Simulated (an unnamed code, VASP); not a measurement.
# TaAs: VASP beside the unnamed code

```xyz
2
Lattice="0.0000 2.5745 2.5745 2.5745 0.0000 2.5745 2.5745 2.5745 0.0000" Properties=species:S:1:pos:R:3 pbc="T T T"
Ta    0.0000    0.0000    0.0000
As    2.5745    2.5745    2.5745
```

The cell was built by a generator and needn't be a form met in nature.

Alike in both runs: task single point; functional PBE; k mesh 6 × 6 × 6; occupations fermi-dirac, width 0.0716 eV; no spin polarisation.

```csv
,VASP,unnamed code
version,VASP 6.6.1,unnamed code
potentials or method,"VASP PAW PBE potentials, release 64 (Ta_pv, As)",PAW plane waves
plane-wave cutoff (eV),520,420
valence electrons in the cell,16,28
```

VASP gave:

* gap on the k mesh at the Fermi level (eV): none
* pressure (GPa): 13.5

Question: Estimate the unnamed code's values.

Answer: gap on the k mesh at the Fermi level (eV): none; pressure (GPa): 12.9.

A gap of «none» marks a metal or a gap that the smearing closes. The two sets of potentials don't hold the same shells in valence.

The runs have no spin-orbit coupling, so splittings on Ta are missing.

Run times:

- unnamed code: 0.62 s of wall time on 1 thread of an Intel Xeon 6975P-C (Granite Rapids), started by `dft run input.yaml --threads 1 --pin off --max-ram 2560MiB --backend cpu --events-out ev --progress --plain --runs-dir out`.

Each run was timed once on a host shared with other jobs, which can slow it. A time includes anything else that the run computed. The unnamed code was a development build.
